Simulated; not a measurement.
Method: DFT PBE, scalar-relativistic, plane waves, PAW. All cells share a 420 eV cutoff and Γ-centred k meshes spaced at most about 0.3 Å⁻¹ (2π included). No spin polarisation in the final relaxations.

These are static total energies at zero pressure.

Two relaxed structures of Al₃BP₄:

1.

```yaml
crystal:
  lattice:
    - [3.68888, 0.00000, 0.00000]
    - [0.00000, 3.68888, 0.00000]
    - [0.00000, 0.00000, 10.83972]
  atoms:
    - { symbol: Al, position: [0.00000, 0.00000, 0.00000] }
    - { symbol: Al, position: [0.50000, 0.50000, 0.26621] }
    - { symbol: Al, position: [0.50000, 0.50000, 0.73379] }
    - { symbol: B, position: [0.00000, 0.00000, 0.50000] }
    - { symbol: P, position: [0.50000, 0.00000, 0.13323] }
    - { symbol: P, position: [0.00000, 0.50000, 0.40136] }
    - { symbol: P, position: [0.50000, 0.00000, 0.59864] }
    - { symbol: P, position: [0.00000, 0.50000, 0.86677] }
```

2.

```yaml
crystal:
  lattice:
    - [5.27665, 0.00000, 0.00000]
    - [0.00000, 5.27665, 0.00000]
    - [0.00000, 0.00000, 5.27665]
  atoms:
    - { symbol: Al, position: [0.00000, 0.00000, 0.50000] }
    - { symbol: Al, position: [0.00000, 0.50000, 0.00000] }
    - { symbol: Al, position: [0.50000, 0.00000, 0.00000] }
    - { symbol: B, position: [0.50000, 0.50000, 0.50000] }
    - { symbol: P, position: [0.27409, 0.27409, 0.27409] }
    - { symbol: P, position: [0.27409, 0.72591, 0.72591] }
    - { symbol: P, position: [0.72591, 0.27409, 0.72591] }
    - { symbol: P, position: [0.72591, 0.72591, 0.27409] }
```

Question: Which would you expect to be lower, and how large is the difference?

Answer: Cell 2 is lower, by 23 meV/atom. Cell 1 has Al and B ordered on zinc blende sites, space group P-4m2 (No. 115), 18.4 Å³/atom and a gap of 0.97 eV on its mesh; cell 2 has Al and B ordered on zinc blende sites, space group P-43m (No. 215), 18.4 Å³/atom and a gap of 1.04 eV. In cell 1, around Al on a site of symmetry -4m2 lie 4 P at 2.34 Å; B has 4 P at 2.13 Å; P on its first site has 4 Al at 2.34 Å; 2 more sites not described. In cell 2, around Al lie 4 P at 2.37 Å; B has 4 P at 2.06 Å; P has 1 B at 2.06 Å and 3 Al at 2.37 Å. Both come from invented guesses. A third cell relaxed alike, in I-42m, lies 47 meV/atom below the lower of the two.

Kohn–Sham gaps at this level usually fall short of measured ones. Cells relaxed within their symmetry can be saddle points.

Time and hardware: 3 of the runs behind this (PBE cell relaxation; inputs of 8 atoms) took 30 to 73 s of wall time each, on one thread of Intel Xeon at 2.7 GHz. Launch command: `dft run input.yaml --threads 1 --pin off --max-ram 2560MiB --backend cpu --events-out ev --progress --plain --runs-dir out`. The hosts were shared with other jobs. The program was a development build.
